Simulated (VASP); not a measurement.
Crystal: In2SbAs.

```xyz
4
Lattice="0.0000 -3.1851 -3.1851 -3.1851 0.0000 -3.1851 3.1851 3.1851 -6.3702" Properties=species:S:1:pos:R:3 pbc="T T T"
In   -1.5925   -1.5925   -4.7776
In    1.5925    1.5925   -4.7776
Sb    0.0000    0.0000   -6.3702
As    0.0000    0.0000    0.0000
```

The cell comes from a database or a generator and needn't be the stable form of this composition.

```yaml
Program: VASP 6.6.1
Task: relaxation of cell and atoms
Functional: r2SCAN
Potentials_or_basis: VASP PAW PBE potentials, release 64 (In_d, Sb, As)
Cutoff: 600 eV
k_mesh: 9 × 9 × 9
Occupations: gaussian, width 0.02 eV
Spin: no spin polarisation
```

At the start: pressure -0.4 GPa; volume 32.31 Å³/atom.

Q: How do energy, volume and symmetry change on relaxing?

A: Over 10 steps the energy falls by 25.4 meV/atom and the volume is 31.85 Å³/atom (-1.4 %); space group R3m (No. 160, to 0.05 Å).

The path:
| step | energy change (eV) | largest force (eV/Å) | pressure (GPa) | volume (Å³) |
| --- | --- | --- | --- | --- |
| 1 | 0.0000 | 0.9538 | -0.37 | 129.25 |
| 2 | -0.0691 | 0.5690 | -0.02 | 127.85 |
| 3 | -0.0954 | 0.2179 | 0.51 | 126.31 |
| 4 | -0.0994 | 0.0894 | -0.35 | 128.35 |
| 5 | -0.0998 | 0.1183 | -0.16 | 127.88 |
| 6 | -0.1012 | 0.0482 | -0.03 | 127.52 |
| 7 | -0.1014 | 0.0161 | 0.01 | 127.37 |
| 8 | -0.1014 | 0.0132 | 0.01 | 127.35 |
| 9 | -0.1014 | 0.0133 | 0.01 | 127.34 |
| 10 | -0.1014 | 0.0048 | 0.00 | 127.38 |

Final structure:
```
In Sb As
1.0
     0.00000   -3.16914   -3.16914
    -3.16914    0.00000   -3.16914
     3.17125    3.17125   -6.34040
In Sb As
2 1 1
Direct
  0.62966 0.62966 0.11102
  0.12014 0.12014 0.63959
  0.50054 0.50054 0.49837
  0.99966 0.99966 0.00103
```

Caveat: the PAW data sets were made with another functional, which shifts forces and pressure a little.

Cost: the r2SCAN cell relaxation behind this (4 atoms in its input) took 60 min (wall time) on one MPI rank of Intel Xeon Platinum 8488C (Sapphire Rapids). The command was `mpirun -np 1 vasp_std > vasp.out`. The host was shared with other jobs.
